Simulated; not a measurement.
**Structure relaxation of ScCl**

The calculation used DFT PBE, scalar-relativistic, plane waves, PAW. Cutoff 420 eV, Γ-centred k mesh, Gaussian smearing, no spin polarisation in the final step.

The start is a random cell of ScCl with space group C222 (No. 21), drawn with lower limits on the distances.

```
Sc Cl
1.0
     2.72903   -2.99547    0.00000
     2.72903    2.99547    0.00000
     0.00000    0.00000    6.78635
Sc Cl
2 2
Cartesian
  1.3645 1.4977 4.5242
  1.3645 -1.4977 2.2621
  1.2343 0.0000 0.0000
  4.2237 0.0000 0.0000
```

Cell and atoms relax at zero pressure; the relaxation can't lower the symmetry of the start. After a coarse first stage the cell is made exact in the group found at 0.06 Å.

Formation energies are uncorrected and refer to the elements' standard structures at the same level (Cl₂ as a molecule).

(1) Describe the relaxed structure.

(2) What are its volume, energy, density and gap?

Answers

(1) It ends in Cmme (No. 67). Conventional cell: a = 6.242 Å, b = 6.286 Å, c = 5.429 Å. Around Sc lie 2 Cl at 2.46 Å; around Cl lie 2 Sc at 2.46 Å.

```
Sc Cl
1.0
     3.12081   -3.14288    0.00000
     3.12081    3.14288    0.00000
     0.00000    0.00000    5.42921
Sc Cl
2 2
Direct
  0.25000 0.75000 0.64949
  0.75000 0.25000 0.35051
  0.50000 0.00000 0.00000
  0.00000 0.50000 0.00000
```

(2) The volume per atom is 26.63 Å³ and the density is 2.51 g/cm³. The energy over the elements is -0.79 eV/atom. The gap on the 10×10×8 mesh is 0 eV (a metal).

The final run used a 10×10×8 mesh on its 4-atom cell and 0.10 eV smearing. For metals, differences of a few meV/atom aren't resolved. Symmetry constrained the relaxation, so the result can be a saddle point. The steps took of the order of 2.1 core-minutes in all.